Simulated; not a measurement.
AlGaN₂ and its competing phases

Level of theory: DFT PBE, scalar-relativistic, plane waves, PAW. Settings: cutoff 420 eV, Γ-centred meshes spaced at most about 0.3 Å⁻¹ (2π included), Gaussian smearing. No spin polarisation.

Energies over the elements count from the elements' standard structures at the same level (N₂ as a molecule), with no fitted energy shifts.

These are static total energies at zero pressure.

The competitors are the elements and 8 reference phases of this chemical system (from databases or known types: Al2GaN3, Al3Ga, Al3GaN4, AlGa3, AlGa3N4, AlGaN2, AlN, GaN), relaxed at the same level; other known phases may be missing.

The candidate was reached from: a cell proposed by chemical analogy.

```
Al Ga N
1.0
     3.16850    0.00000    0.00000
     0.00000    3.16850    0.00000
     0.00000    0.00000    4.46281
Al Ga N
1 1 2
Direct
  0.00000 0.00000 0.00000
  0.50000 0.50000 0.50000
  0.50000 0.00000 0.76173
  0.00000 0.50000 0.23827
```

Q: Is it stable, and against what?

A: Not stable. Its formation energy is -0.890 eV/atom. The lowest competing mixture at this composition is this:

```
phase       space group             source  share of atoms  ΔE_f (eV/atom)
  AlN  P6_3mc (No. 186)                COD          0.5000          -1.368
  GaN  P6_3mc (No. 186)  Materials Project          0.5000          -0.443
```

The mixture lies at -0.906 eV/atom, and the candidate lies 16 meV/atom above it. The same end was reached from a Materials Project cell. Such a margin is small enough for a metastable phase. Checks: no imaginary mode on a 2×2×2 q mesh.
